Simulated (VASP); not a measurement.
# BaF2 in VASP: one cell, several levels of theory, part 2 of 2

VASP 6.6.1, plane waves, PAW.

**3. r2SCAN**

The input, INCAR:

```
ENCUT = 520.000000
SIGMA = 0.010000
EDIFF = 1.00e-07
ALGO = Normal
METAGGA = R2SCAN
PREC = Accurate
IBRION = -1
ISIF = 2
ISMEAR = 0
NBANDS = 19
NELM = 120
NSW = 0
LASPH = .TRUE.
LCHARG = .FALSE.
LWAVE = .FALSE.
LREAL = .FALSE.
```

The input, KPOINTS:

```
KPOINTS created by Atomic Simulation Environment
0
Gamma
8 8 8
0 0 0
```

The input, KPOINTS_OPT:

```
special points
7
Reciprocal
0.0000000000 0.0000000000 0.0000000000 1
0.5000000000 0.0000000000 0.5000000000 1
0.6250000000 0.2500000000 0.6250000000 1
0.3750000000 0.3750000000 0.7500000000 1
0.5000000000 0.5000000000 0.5000000000 1
0.5000000000 0.2500000000 0.7500000000 1
0.0000000000 0.2291670000 -0.2291670000 1
```

The input, POSCAR:

```
Ba F
 1.0000000000000000
     0.0600729743000000    3.1107792895999999    3.1107792895999999
     3.1107792895999999    0.0600729743000000    3.1107792895999999
     3.1107792895999999    3.1107792895999999    0.0600729743000000
 Ba  F
   1   2
Cartesian
  0.0000000000000000  0.0000000000000000  0.0000000000000000
  1.5566371348265027  1.5566371348265029  1.5566371348265025
  4.7249944186734973  4.7249944186734973  4.7249944186734973
```

Run with:

```console
$ mpirun -np 1 vasp_std
```

Printed to the terminal (iteration lines stand in OSZICAR):

```text
POSCAR found type information on POSCAR BaF
 POSCAR found :  2 types and       3 ions
 -----------------------------------------------------------------------------
|                                                                             |
|                                                                             |
|     You enforced a specific xc type in the INCAR file but a different       |
|     I HOPE YOU KNOW WHAT YOU ARE DOING!                                     |
|                                                                             |
 -----------------------------------------------------------------------------

 LDA part: xc-table for (None), standard interpolation
 POSCAR, INCAR and KPOINTS ok, starting setup
 FFT: planning ... GRIDC
 FFT: planning ... GRID_SOFT
 FFT: planning ... GRID
 WAVECAR not read
 entering main loop
 Start KPOINTS_OPT (optional k-point list driver)
k-point batch [1-7\7]
```

OSZICAR:

```text
N       E                     dE             d eps       ncg     rms          rms(c)
DAV:   1     0.116421766349E+03    0.11642E+03   -0.13400E+04  2470   0.121E+03
DAV:   2    -0.466416913384E+02   -0.16306E+03   -0.15715E+03  3099   0.272E+02
DAV:   3    -0.540874912075E+02   -0.74458E+01   -0.74158E+01  3187   0.583E+01
DAV:   4    -0.541833878628E+02   -0.95897E-01   -0.95793E-01  3034   0.643E+00
DAV:   5    -0.541855154935E+02   -0.21276E-02   -0.21272E-02  2886   0.709E-01    0.799E+00
DAV:   6    -0.449800442730E+02    0.92055E+01   -0.34487E+00  2745   0.168E+01    0.341E+00
DAV:   7    -0.450299145920E+02   -0.49870E-01   -0.12521E+00  2844   0.816E+00    0.251E+00
DAV:   8    -0.452706222927E+02   -0.24071E+00   -0.16710E+00  2497   0.988E+00    0.342E+00
DAV:   9    -0.450512344363E+02    0.21939E+00   -0.64346E-01  2557   0.581E+00    0.656E-01
DAV:  10    -0.450430484042E+02    0.81860E-02   -0.77051E-02  2713   0.209E+00    0.253E-01
DAV:  11    -0.450431129625E+02   -0.64558E-04   -0.30236E-03  2535   0.416E-01    0.125E-01
DAV:  12    -0.450431845257E+02   -0.71563E-04   -0.19774E-04  2627   0.123E-01    0.660E-02
DAV:  13    -0.450431381633E+02    0.46362E-04   -0.29025E-04  2770   0.122E-01    0.185E-02
DAV:  14    -0.450431375453E+02    0.61800E-06   -0.67754E-06  2669   0.206E-02    0.701E-03
DAV:  15    -0.450431369921E+02    0.55317E-06   -0.22990E-06  2779   0.112E-02    0.138E-03
DAV:  16    -0.450431369516E+02    0.40540E-07   -0.65463E-08  1934   0.216E-03
   1 F= -.45043137E+02 E0= -.45043137E+02  d E =-.100064E-84
       N       E                     dE             ncg
DAV:   1     0.255702159269E+04   -0.51986E+04      266
DAV:   2     0.141360093878E+04   -0.11434E+04      344
DAV:   3     0.135447944118E+04   -0.59121E+02      337
DAV:   4     0.135342776624E+04   -0.10517E+01      330
DAV:   5     0.135340426624E+04   -0.23500E-01      334
DAV:   6     0.135340364732E+04   -0.61891E-03      368
DAV:   7     0.135340362674E+04   -0.20582E-04      334
DAV:   8     0.135340362660E+04   -0.13998E-06      283
DAV:   9     0.135340362660E+04   -0.17035E-08      195
```

From OUTCAR:

```text
k-points           NKPTS =     65   k-points in BZ     NKDIM =     65   number of bands    NBANDS=     19

   NELECT =      24.0000    total number of electrons

   dimension x,y,z NGX =    36 NGY =   36 NGZ =   36
   dimension x,y,z NGXF=    72 NGYF=   72 NGZF=   72

  energy-cutoff  :      520.00
  volume of cell :       58.46
      direct lattice vectors                 reciprocal lattice vectors
     0.060072974  3.110779290  3.110779290    -0.165463858  0.162329084  0.162329084
     3.110779290  0.060072974  3.110779290     0.162329084 -0.165463858  0.162329084
     3.110779290  3.110779290  0.060072974     0.162329084  0.162329084 -0.165463858

 k-points in reciprocal lattice and weights: KPOINTS created by Atomic Simulation Env
   0.00000000  0.00000000  0.00000000       0.002
   0.12500000  0.00000000 -0.00000000       0.012
   0.25000000  0.00000000 -0.00000000       0.012
   0.37500000 -0.00000000  0.00000000       0.012
   0.50000000  0.00000000 -0.00000000       0.006
   0.12500000  0.12500000 -0.00000000       0.012
   0.25000000  0.12500000 -0.00000000       0.023
   0.37500000  0.12500000 -0.00000000       0.023
[... 57 more k-points ...]

 E-fermi :  -2.3654

 k-point     1 :       0.0000    0.0000    0.0000
  band No.  band energies     occupation
      1     -26.1194      2.00000
      2     -22.6291      2.00000
      3     -22.4585      2.00000
      4     -10.4321      2.00000
      5     -10.4224      2.00000
      6     -10.4224      2.00000
      7      -4.0736      2.00000
      8      -4.0335      2.00000
      9      -4.0335      2.00000
     10      -2.6067      2.00000
     11      -2.6067      2.00000
     12      -2.5928      2.00000
     13       4.8976      0.00000
     14       7.4513      0.00000
     15       7.4513      0.00000
     16       9.7509      0.00000
     17       9.9824      0.00000
     18       9.9824      0.00000
     19      13.4268      0.00000

 k-point     2 :       0.1250    0.0000   -0.0000
  band No.  band energies     occupation
      1     -26.0793      2.00000
      2     -22.6441      2.00000
      3     -22.5072      2.00000
      4     -10.4609      2.00000
      5     -10.4556      2.00000
      6     -10.4517      2.00000
      7      -3.9969      2.00000
      8      -3.9685      2.00000
      9      -3.8643      2.00000
     10      -2.7135      2.00000
     11      -2.6219      2.00000
     12      -2.6183      2.00000
     13       5.2523      0.00000
     14       7.4017      0.00000
     15       7.4633      0.00000
     16       9.7042      0.00000
     17       9.8462      0.00000
     18       9.9991      0.00000
     19      13.1708      0.00000

 k-point     3 :       0.2500    0.0000   -0.0000
  band No.  band energies     occupation
      1     -25.9773      2.00000
      2     -22.6973      2.00000
      3     -22.6127      2.00000
      4     -10.5362      2.00000
      5     -10.5201      2.00000
      6     -10.5197      2.00000
      7      -3.8288      2.00000
      8      -3.8251      2.00000
      9      -3.4485      2.00000
     10      -2.9325      2.00000
     11      -2.6673      2.00000
     12      -2.6432      2.00000
     13       6.0611      0.00000
     14       7.3101      0.00000
     15       7.5034      0.00000
     16       9.2829      0.00000
     17       9.8500      0.00000
     18      10.0647      0.00000
     19      12.1971      0.00000

 k-point     4 :       0.3750   -0.0000    0.0000
  band No.  band energies     occupation
      1     -25.8664      2.00000
      2     -22.8092      2.00000
      3     -22.6683      2.00000
      4     -10.6028      2.00000
      5     -10.5858      2.00000
      6     -10.5796      2.00000
      7      -3.7075      2.00000
      8      -3.6773      2.00000
      9      -3.1384      2.00000
     10      -3.0001      2.00000
     11      -2.6954      2.00000
     12      -2.6356      2.00000
     13       6.8600      0.00000
     14       7.2504      0.00000
     15       7.5577      0.00000
     16       8.5337      0.00000
     17       9.9293      0.00000
     18      10.1754      0.00000
     19      12.2196      0.00000

 k-point     5 :       0.5000    0.0000   -0.0000
  band No.  band energies     occupation
      1     -25.8172      2.00000
      2     -22.8673      2.00000
      3     -22.6830      2.00000
      4     -10.6279      2.00000
      5     -10.6122      2.00000
      6     -10.6037      2.00000
      7      -3.6683      2.00000
      8      -3.6216      2.00000
      9      -3.1844      2.00000
     10      -2.8464      2.00000
     11      -2.6942      2.00000
     12      -2.6218      2.00000
     13       7.2255      0.00000
     14       7.5839      0.00000
     15       7.5914      0.00000
     16       7.6856      0.00000
     17       9.9757      0.00000
     18      10.2401      0.00000
     19      12.7509      0.00000

 k-point     6 :       0.1250    0.1250   -0.0000
  band No.  band energies     occupation
      1     -26.0670      2.00000
      2     -22.6488      2.00000
      3     -22.5227      2.00000
      4     -10.4990      2.00000
      5     -10.4887      2.00000
      6     -10.4036      2.00000
      7      -3.9388      2.00000
      8      -3.9183      2.00000
      9      -3.8648      2.00000
     10      -2.8537      2.00000
     11      -2.5809      2.00000
     12      -2.5752      2.00000
     13       5.3549      0.00000
     14       7.2532      0.00000
     15       7.6235      0.00000
     16       9.5175      0.00000
     17       9.9210      0.00000
     18      10.0396      0.00000
     19      13.5296      0.00000

 k-point     7 :       0.2500    0.1250   -0.0000
  band No.  band energies     occupation
      1     -25.9860      2.00000
      2     -22.6800      2.00000
      3     -22.6176      2.00000
      4     -10.5731      2.00000
      5     -10.5643      2.00000
      6     -10.4169      2.00000
      7      -3.7990      2.00000
      8      -3.7742      2.00000
      9      -3.5372      2.00000
     10      -3.0879      2.00000
     11      -2.6025      2.00000
     12      -2.5798      2.00000
     13       5.9131      0.00000
     14       7.2194      0.00000
     15       7.7255      0.00000
     16       9.1436      0.00000
     17       9.9712      0.00000
     18      10.1000      0.00000
     19      12.8189      0.00000

 k-point     8 :       0.3750    0.1250   -0.0000
  band No.  band energies     occupation
      1     -25.8764      2.00000
      2     -22.7712      2.00000
      3     -22.6929      2.00000
      4     -10.6345      2.00000
      5     -10.6319      2.00000
      6     -10.4838      2.00000
      7      -3.6465      2.00000
      8      -3.6204      2.00000
      9      -3.2566      2.00000
     10      -3.1091      2.00000
     11      -2.6452      2.00000
     12      -2.6123      2.00000
     13       6.3198      0.00000
     14       7.4760      0.00000
     15       7.7259      0.00000
     16       8.7745      0.00000
     17      10.0355      0.00000
     18      10.2027      0.00000
     19      12.2852      0.00000

 k-point     9 :       0.5000    0.1250   -0.0000
  band No.  band energies     occupation
      1     -25.8033      2.00000
      2     -22.8572      2.00000
      3     -22.7147      2.00000
      4     -10.6591      2.00000
      5     -10.6472      2.00000
      6     -10.5621      2.00000
      7      -3.5717      2.00000
      8      -3.5325      2.00000
      9      -3.3089      2.00000
     10      -2.8484      2.00000
     11      -2.6875      2.00000
     12      -2.6149      2.00000
     13       6.5253      0.00000
     14       7.4735      0.00000
     15       7.7545      0.00000
     16       8.5892      0.00000
     17      10.0388      0.00000
     18      10.2867      0.00000
     19      12.6498      0.00000

 k-point    10 :      -0.3750    0.1250    0.0000
  band No.  band energies     occupation
      1     -25.8184      2.00000
      2     -22.8397      2.00000
      3     -22.7092      2.00000
      4     -10.6334      2.00000
      5     -10.6122      2.00000
      6     -10.6047      2.00000
      7      -3.5909      2.00000
      8      -3.5402      2.00000
      9      -3.2744      2.00000
     10      -2.9094      2.00000
     11      -2.7551      2.00000
     12      -2.5636      2.00000
     13       6.5807      0.00000
     14       7.3130      0.00000
     15       7.7751      0.00000
     16       8.6982      0.00000
     17       9.9527      0.00000
     18      10.3463      0.00000
     19      12.5396      0.00000

[... the tables of k-points 11 to 65 left out ...]

  Total        0.7786902      0.7786902      0.7786902     -0.2071401     -0.2071401     -0.2071401
  in kB       21.3403737     21.3403737     21.3403737     -5.6767713     -5.6767713     -5.6767713
  external PRESSURE =      21.3403737 kB  Pullay stress =       0.0000000 kB

 POSITION                                       TOTAL-FORCE (eV/Angst)
 -----------------------------------------------------------------------------------
      0.00000      0.00000      0.00000         0.000000      0.000000      0.000000
      1.55664      1.55664      1.55664        -0.005882     -0.005882     -0.005882
      4.72499      4.72499      4.72499         0.005882      0.005882      0.005882
 -----------------------------------------------------------------------------------
    total drift:                                0.000000      0.000000      0.000000

  FREE ENERGIE OF THE ION-ELECTRON SYSTEM (eV)
  ---------------------------------------------------
  free  energy   TOTEN  =       -45.0431369516 eV

  energy  without entropy=      -45.0431369516  energy(sigma->0) =      -45.04313695
```

Hardware: 1 MPI rank of Intel Xeon Platinum 8488C, shared host.

The levels at the points of KPOINTS_OPT are read from vasprun.xml.

Levels at the named points, in eV from the top of band v (v: the last filled band by count, c: the next):

| point | v−1 | v | c | c+1 |
| --- | --- | --- | --- | --- |
| Γ | -0.11 | -0.09 | 7.40 | 9.95 |
| X | -0.32 | -0.16 | 7.71 | 9.92 |
| U | -0.23 | -0.18 | 7.99 | 10.24 |
| K | -0.23 | -0.18 | 7.99 | 10.24 |
| L | -0.21 | -0.21 | 9.90 | 9.91 |
| W | -0.30 | -0.22 | 8.02 | 10.53 |

The r2SCAN gap is 7.40 eV and indirect ((0.00, 0.23, -0.23) to Γ), with 7.49 eV as the least direct one. Pressure: 2.13 GPa, and the largest force is 0.010 eV/Å, on atom 2 (F).

**4. Results**

The summary covers parts 1 to 2.

| level | gap (eV) | pressure (GPa) | unnamed code: gap (eV) | unnamed code: pressure (GPa) |
| --- | --- | --- | --- | --- |
| PBE | 6.83 | 3.65 | 6.91 | 2.47 |
| r2SCAN | 7.40 | 2.13 | 7.47 | 1.04 |

The gap runs from 6.83 eV (PBE) to 7.40 eV (r2SCAN). Spin-orbit coupling is left out, though the cell holds Ba (Z = 56). At this one volume the pressure spans 2.1 GPa (r2SCAN) to 3.6 GPa (PBE): PBE wants the largest cell and r2SCAN the smallest. The two programs agree on the gap within 0.09 eV, far less than the spread between functionals. Datasets and cutoffs are each program's own.

Wall-clock times with 3 atoms in the input: PBE single point, 61 s; r2SCAN single point, 4.2 min. They ran on one MPI rank of Intel Xeon Platinum 8488C. This isn't a like-for-like benchmark. The machines were shared with other jobs.
